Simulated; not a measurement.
A plane-wave DFT run (scalar-relativistic PAW potentials unless the input names others): input and command.

```yaml
crystal:
  lattice:
    - [-3.4471596349, 3.4471596349, 4.6379568081]
    - [3.4471596349, -3.4471596349, 4.6379568081]
    - [3.4471596349, 3.4471596349, -4.6379568081]
  atoms:
    - { symbol: Mn, position: [0.0, 0.0, 0.0], spin: 4.65 }
    - { symbol: I, position: [0.7293506653, 0.7293506653, 0.0] }
    - { symbol: I, position: [0.2706493347, 0.2706493347, 0.0] }
basis:
  ecutwfc: 420
kpoints:
  mp_grid: { grid: [6, 6, 6] }
hamiltonian:
  xc: pbesol
  hubbard: { sites: [{ species: Mn, l: d, u_eff: 8.0 }], double_counting: fll }
scf:
  occupations: { method: gaussian, width: 0.02 }
output:
  forces: true
  eigenvalues: true
  stress: true
magnetization:
  spin_polarized: true
```

```bash
dft run input.yaml --threads 1 --pin off --max-ram 2560MiB --backend cpu --events-out ev --progress --plain --runs-dir out
```

Abridged log:
```
Mn: projections on atomic orbitals take those of the free atom [Ne] 3s2 3p6 3d5 4s2, of charge +0.00 (hamiltonian.pseudopotentials.projection_atoms); the dataset's partial waves leave at most 9.0e-7 of an orbital's norm unspanned inside its sphere
I: projections on atomic orbitals take those of the free atom [Kr] 4d10 5s2 5p5, of charge +0.00 (hamiltonian.pseudopotentials.projection_atoms); the dataset's partial waves leave at most 9.4e-6 of an orbital's norm unspanned inside its sphere
Pseudopotentials: kind: paw
Pseudopotential: Mn, paw, valence charge 15, recommended cutoff 420 eV (normal)
Pseudopotential: I, paw, valence charge 17, recommended cutoff 420 eV (normal)
Functional definition: PBEsol
Crystal: 3 atoms, lattice volume = 220.450 Å³
Basis set: ecut = 420 eV, 4347 PW (Γ), exchange–correlation on 90×90×90 points (8 copies of the dense FFT grid, shifted against one another)
Bands: 33, of which v1, the nominal top of the filled ones, is band 25 counted from 1 (24 counted from 0)
Symmetry: 16 space group operations
Space group: I4/mmm (ITA 139), of the structure as read, at distance tolerance 6.0e-5 Å
Magnetic group: BNS 139.531 (UNI 1191), of the structure as read, at distance tolerance 6.0e-5 Å
k-points: 30 of 216
Initial density: superposition of atomic densities (chi_scale 0.1, normalization cell, long waves kept (reshape's long-wave potential 0.02 eV rms))
Starting moments: Σ|m| = 4.65 μB on 1 of 3 sites
Initial wavefunctions: pseudopotential atomic-orbital guess
Functional: x = pbesol(κ = 0.804, μ = 0.12345679), c = pbesol(β = 0.046)
SCF iter   1: F=—  HF=-18732.056445 eV  |F-HF|=—  |Δ(HF+E_count)|=         —  Δρ=2.38e-2 (↑2.38e-2 ↓1.62e-2) dr2=3.81e0  dr2_m=1.54e-1  M=5.000 μB ∫|m|=5.125 μB  β_m=1.00  ethr=3.10e-3  ⟨swp⟩=9.1  Hψ=10080  notcnv=0
spin=Collinear: Resta preconditioning applied to the charge; magnetization (m = ρ↑ − ρ↓) channel mixes plain (no charge-response kernel on spin).
SCF iter   2: F=—  HF=-18731.536442 eV  |F-HF|=—  |Δ(HF+E_count)|=   5.20e-1  Δρ=8.54e-3 (↑8.54e-3 ↓6.35e-3) dr2=5.30e-1  dr2_m=1.82e-2  M=5.000 μB ∫|m|=5.195 μB  β_m=1.00  ethr=3.10e-3  ⟨swp⟩=3.5  Hψ=4301  notcnv=0  defer=119
SCF iter   3: F=—  HF=-18731.536104 eV  |F-HF|=—  |Δ(HF+E_count)|=   3.38e-4  Δρ=3.92e-3 (↑3.92e-3 ↓3.27e-3) dr2=1.24e-1  dr2_m=2.26e-3  M=5.000 μB ∫|m|=5.229 μB  β_m=1.00  ethr=1.08e-3  ⟨swp⟩=3.1  Hψ=3022  notcnv=0  defer=119
SCF iter   4: F=—  HF=-18731.595832 eV  |F-HF|=—  |Δ(HF+E_count)|=   5.97e-2  Δρ=1.08e-3 (↑9.80e-4 ↓1.08e-3) dr2=1.86e-2  dr2_m=1.52e-4  M=5.000 μB ∫|m|=5.257 μB  β_m=1.00  ethr=2.53e-4  ⟨swp⟩=3.4  Hψ=3842  notcnv=0  defer=120
SCF iter   5: F=—  HF=-18731.625238 eV  |F-HF|=—  |Δ(HF+E_count)|=   2.94e-2  Δρ=6.93e-4 (↑6.93e-4 ↓5.78e-4) dr2=2.29e-3  dr2_m=3.36e-5  M=5.000 μB ∫|m|=5.271 μB  β_m=0.30  ethr=3.79e-5  ⟨swp⟩=3.4  Hψ=3471  notcnv=0  defer=120
Mixer restart at iter 5: flushing history
spin-set hold released at iteration 5 (site moments contracting): the magnetisation degrees of freedom join the quasi-Newton model from the next iteration; the mixer history was flushed
SCF iter   6: F=—  HF=-18731.637476 eV  |F-HF|=—  |Δ(HF+E_count)|=   1.22e-2  Δρ=4.20e-4 (↑4.20e-4 ↓3.87e-4) dr2=1.23e-3  dr2_m=1.52e-5  M=5.000 μB ∫|m|=5.272 μB  β_m=0.64  ethr=4.68e-6  ⟨swp⟩=2.1  Hψ=3265  notcnv=0  defer=120
SCF iter   7: F=—  HF=-18731.651043 eV  |F-HF|=—  |Δ(HF+E_count)|=   1.36e-2  Δρ=3.39e-4 (↑3.39e-4 ↓1.50e-4) dr2=4.07e-4  dr2_m=2.53e-5  M=5.000 μB ∫|m|=5.276 μB  β_m=0.56  ethr=2.50e-6  ⟨swp⟩=2.9  Hψ=3855  notcnv=0  defer=120
SCF iter   8: F=—  HF=-18731.651055 eV  |F-HF|=—  |Δ(HF+E_count)|=   1.19e-5  Δρ=5.07e-5 (↑5.07e-5 ↓5.05e-5) dr2=5.12e-5  dr2_m=1.59e-6  M=5.000 μB ∫|m|=5.276 μB  β_m=0.78  ethr=8.31e-7  ⟨swp⟩=2.0  Hψ=3982  notcnv=0  defer=120
SCF iter   9: F=—  HF=-18731.651197 eV  |F-HF|=—  |Δ(HF+E_count)|=   1.42e-4  Δρ=1.63e-5 (↑1.63e-5 ↓1.50e-5) dr2=6.06e-6  dr2_m=5.02e-8  M=5.000 μB ∫|m|=5.277 μB  β_m=0.89  ethr=1.04e-7  ⟨swp⟩=2.0  Hψ=2733  notcnv=0  defer=120
SCF iter  10: F=—  HF=-18731.651218 eV  |F-HF|=—  |Δ(HF+E_count)|=   2.10e-5  Δρ=3.17e-6 (↑3.02e-6 ↓3.17e-6) dr2=1.04e-7  dr2_m=5.09e-9  M=5.000 μB ∫|m|=5.277 μB  β_m=0.93  ethr=1.24e-8  ⟨swp⟩=2.0  Hψ=2638  notcnv=0  defer=120
SCF iter  11: F=-18731.651218 eV  HF=-18731.651218 eV  |F-HF|=2.25e-8  |Δ(HF+E_count)|=   4.53e-7  Δρ=1.41e-6 (↑1.41e-6 ↓1.34e-6) dr2=1.87e-8  dr2_m=4.22e-10  M=5.000 μB ∫|m|=5.277 μB  ethr=2.04e-10  ⟨swp⟩=13.8  Hψ=9795  notcnv=0
SCF 1 converged in 11 iterations: F = -18731.651218 eV  dr2 = 1.87e-8
SCF converged after 11 iterations
Magnetization: 5.0000 μB (27.0000 up, 22.0000 down)
Absolute magnetization: 5.2772 μB (∫|ρ↑−ρ↓|, with the PAW one-centre terms)
Spin contamination: 0.0329 ħ² per cell (⟨S²⟩ above its minimum at these occupations)
Per-site moments (μB) at R_I (Å): [(4.53838528, 1.03558943), (-0.03419365, 1.03558943), (-0.03419365, 1.03558943)]
Free energy (F): -18731.651218 eV
Harris-Foulkes:  -18731.651218 eV  (|F-HF|=2.25e-8)
Internal energy: -18731.651218 eV  (E = F + TS)
E sigma→0 (E₀):  -18731.651218 eV
Fermi energy:    0.797205 eV
--- Forces (eV/Å), atoms counted from 1 ---
  atom   1  Mn     0.00000000     0.00000000     0.00000000
  atom   2  I      0.00000000     0.00000000    -0.65443008
  atom   3  I      0.00000000     0.00000000     0.65443008
--- Stress (GPa, compression-positive) ---
       -0.087504       0.000000       0.000000
        0.000000      -0.087504       0.000000
        0.000000       0.000000       2.050856
  P = ⅓ Tr σ = 0.6253 GPa (6.253 kbar)
Occupation matrices written to <dir>
```

Apart from outputs, empty bands and the relaxation, which only the reference makes, the input differs from a reference run on usual settings in hamiltonian.hubbard: not typed → {"sites": [{"species": "Mn", "l": "d", "u_eff": 8.0}], "double_counting": "fll"}; hamiltonian.xc: "pbe" → "pbesol". The reference, at the same geometry, ended its own course with pressure 0.00 GPa, largest force 0.002 eV/Å, gap on the mesh 1.61 eV. This run converged in 11 SCF iterations with a total energy on another zero, pressure 0.63 GPa, largest force 0.654 eV/Å, gap on the mesh 2.69 eV.

Moments start parallel, and another magnetic order may lie lower.

Time: 30 s on 1 thread of Arm Neoverse V1 (shared host), peak memory 0.73 GiB.